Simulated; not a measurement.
Level of theory: DFT PBE, scalar-relativistic, plane waves, PAW. Settings: cutoff 420 eV, Γ-centred meshes spaced at most about 0.3 Å⁻¹, and about 0.25 Å⁻¹ or finer for metals (2π included), Gaussian smearing. No spin polarisation.

All energies are static (0 K, no zero-point motion).

Two relaxed structures of ZrSc3F2:

1. Space group P4mm (No. 99), tetragonal, a = 4.521 Å, c = 5.164 Å. Zr is surrounded by 2 F at 2.54–2.62 Å, 8 Sc at 3.15–3.20 Å and 4 Sc at 3.73 Å; Sc on a site of symmetry 2mm is surrounded by 4 F at 2.30–2.33 Å, 2 Zr at 3.15 Å, 6 Sc at 3.20–3.27 Å, 2 Sc at 3.59 Å and 2 Zr at 3.73 Å; Sc on a site of symmetry 4mm is surrounded by 1 F at 2.23 Å, 1 F at 2.93 Å, 4 Zr at 3.20 Å, 4 Sc at 3.27 Å and 4 Sc at 3.59 Å; F on its first site is surrounded by 4 Sc at 2.30 Å and 2 Zr at 2.54–2.62 Å; F on its second site has 5 Sc at 2.23–2.33 Å.

2. Space group Pmmm (No. 47), orthorhombic, a = 2.970 Å, b = 5.262 Å, c = 8.249 Å. Zr has 2 Zr at 2.97 Å and 8 Sc at 3.02–3.07 Å; Sc on a site of symmetry mm2 has 4 F at 2.37 Å, 3 Sc at 2.87–2.97 Å and 2 Zr at 3.07 Å; Sc on a site of symmetry mmm is surrounded by 2 Sc at 2.97 Å and 4 Zr at 3.02 Å; F has 1 F at 2.32 Å, 4 Sc at 2.37 Å and 3 F at 2.95–2.97 Å.

Problem. Which form is favoured at zero pressure, and by what margin per atom?

Solution. Cell 1 is lower, by 181 meV/atom. Cell 1 has space group P4mm (No. 99), 17.6 Å³/atom and no gap on its mesh; cell 2 has space group Pmmm (No. 47), 21.5 Å³/atom and no gap. Counting F atoms around Sc and Zr (those within 1.25 times the shortest such distance or 1.15 times the sum of covalent radii, 1.27 where that leaves under three; a plus sign parts nearer from farther groups; the shortest distance is added where it exceeds 1.18 times the sum of covalent radii; a slash parts the counts of unlike sites), cell 1 has Zr 2, Sc 1/4 and cell 2 has Zr 4+8 from 4.3 Å, Sc 4/8 from 4.6 Å. The denser one is the lower, and pressure would at first widen the difference. Both come from invented guesses. The lowest form computed isn't among them: it has space group P4mm (No. 99), 18.3 Å³/atom and lies 130 meV/atom below the best shown.

In P4mm, Pmmm an odd number of electrons in the primitive cell allows no gap without spin; a larger cell or a magnetic state could open one. A magnetic state wasn't ruled out in cells without spin, among them P4mm, Pmmm. Cells relaxed within their symmetry can be saddle points. Some structure types and database cells were kept out of the candidates from the start, so a known form may be missing.
